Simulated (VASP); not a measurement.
# PbS: convergence, atomisation energy

PbS, molecule in box, 2 atoms in the cell. PBE; PAW potentials S, Pb_d (PBE set). VASP 6.6.1.

Wanted: atomisation energy within 0.03 eV.

Starting geometry: molecule relaxed first with the same functional.

The series start from Cutoff ENCUT (eV): 340; box of the atom (Å): 12; SIGMA of the atom: 0.002; ALGO of the atom: All; vacuum between images (Å): 10; LASPH: .TRUE.. Each series keeps the choices made before it, and each single choice may use up half of a tolerance. Times cover all steps of a run.

## Cutoff ENCUT (eV)

| Cutoff ENCUT (eV) | Atomisation energy (eV) |
|---|---|
| 260 | 5.016 |
| 300 | 5.020 |
| 340 | 5.021 |
| 670 (reference) | 5.017 |

Chosen: 260, the loosest value from which every tighter one stays within half of the tolerance.

## Box of the atom (Å)

| Box of the atom (Å) | Atomisation energy (eV) | Time (s) |
|---|---|---|
| 8 | 5.046 | 48 |
| 10 | 5.021 | 96 |
| 12 | 5.016 | 170 |
| 15 (reference) | 5.016 | 157 |

Chosen: 10.

## SIGMA of the atom

| SIGMA of the atom | Atomisation energy (eV) | Time (s) |
|---|---|---|
| 0.1 | 4.984 | 95 |
| 0.05 | 5.003 | 163 |
| 0.01 | 5.018 | 131 |
| 0.002 (reference) | 5.021 | 96 |

Chosen: 0.01.

The chosen value ran slower here than the next tighter one.

## ALGO of the atom

| ALGO of the atom | Atomisation energy (eV) | Time (s) |
|---|---|---|
| All | 5.018 | 131 |
| Normal | 5.144 | 74 |
| Normal, gentle mixing | 5.209 | 66 |
| Damped | 5.264 | 153 |

Chosen: All; no other choice that stays within half of the tolerance saves 30 % of the time.

## Vacuum between images (Å)

| Vacuum between images (Å) | Atomisation energy (eV) | Time (s) |
|---|---|---|
| 6 | 5.115 | 108 |
| 8 | 5.029 | 110 |
| 10 | 5.018 | 131 |
| 13 (reference) | 5.013 | 143 |

Chosen: 10.

## LASPH

| LASPH | Atomisation energy (eV) | Time (s) |
|---|---|---|
| .TRUE. | 5.018 | 131 |
| .FALSE. | 5.009 | 111 |

Chosen: .TRUE..

## All choices together

| Input | Atomisation energy (eV) |
|---|---|
| program defaults with spin kept, smaller boxes (naive) | 5.242 |
| chosen settings | 5.018 |
| reference settings throughout | 5.011 |

The tolerance is met.

## The input

INCAR.step1:
```
  PREC = Accurate
  ENCUT = 260
  EDIFF = 1E-6
  ISMEAR = 0
  SIGMA = 0.01
  LREAL = F
  LASPH = T
  ALGO = All
  NELM = 300
  LWAVE = F
  LCHARG = F
  GGA = PE
  ISYM = 0
  ISPIN = 2
  MAGMOM = 2
  ISEARCH = 1
  LMAXMIX = 4
  NBANDS = 9
```

INCAR.step2, as INCAR.step1 but for:
```
- NBANDS = 9
+ NBANDS = 13
```

INCAR.step3:
```
  PREC = Accurate
  ENCUT = 260
  EDIFF = 1E-6
  ISMEAR = 0
  SIGMA = 0.01
  LREAL = F
  LASPH = T
  ALGO = Normal
  NELM = 120
  LWAVE = F
  LCHARG = F
  GGA = PE
  ISYM = 0
  IBRION = 2
  NSW = 40
  EDIFFG = -0.01
```

KPOINTS:
```
Automatic mesh
0
Gamma
  1 1 1
  0 0 0
```

POSCAR.step1:
```
S
1.0
   10.0000000000      0.0000000000      0.0000000000
    0.0000000000     10.4000000000      0.0000000000
    0.0000000000      0.0000000000     10.8000000000
S
1
Direct
    0.5000000000      0.5000000000      0.5000000000
```

POSCAR.step2:
```
Pb
1.0
   10.0000000000      0.0000000000      0.0000000000
    0.0000000000     10.4000000000      0.0000000000
    0.0000000000      0.0000000000     10.8000000000
Pb
1
Direct
    0.5000000000      0.5000000000      0.5000000000
```

POSCAR.step3:
```
PbS
1.0
   12.3100000000      0.0000000000      0.0000000000
    0.0000000000     12.3100000000      0.0000000000
    0.0000000000      0.0000000000     12.3100000000
S Pb
1 1
Direct
    0.5000000015      0.5000000010      0.4061495028
    0.4999999985      0.4999999990      0.5938504972
```

Commands (each step's output is kept before the next begins):
```
cat potpaw_PBE.64/S/POTCAR > POTCAR
cp INCAR.step1 INCAR
cp POSCAR.step1 POSCAR
mpirun -np 4 vasp_gam > vasp.out
cat potpaw_PBE.64/Pb_d/POTCAR > POTCAR
rm WAVECAR CHG
cp INCAR.step2 INCAR
cp POSCAR.step2 POSCAR
mpirun -np 4 vasp_gam > vasp.out
cat potpaw_PBE.64/S/POTCAR potpaw_PBE.64/Pb_d/POTCAR > POTCAR
rm WAVECAR CHG
cp INCAR.step3 INCAR
cp POSCAR.step3 POSCAR
mpirun -np 4 vasp_gam > vasp.out
```

Limits: Spin-orbit coupling, left out here, lowers the free atoms of heavy p elements, by some tenths of an eV to about one.

The chosen input took VASP 6.6.1 131 s on 4 cores (Intel Xeon Platinum 8259CL @ 2.50GHz (Skylake/Cascade Lake)), a shared host.

## An input that fails: free atom without spin

It runs to its end, but against the unchanged starting input it is off by 1.651 eV in the atomisation energy.

Changes against the starting input:
```
(steps 1 and 2)
- ISPIN = 2
- MAGMOM = 2
```
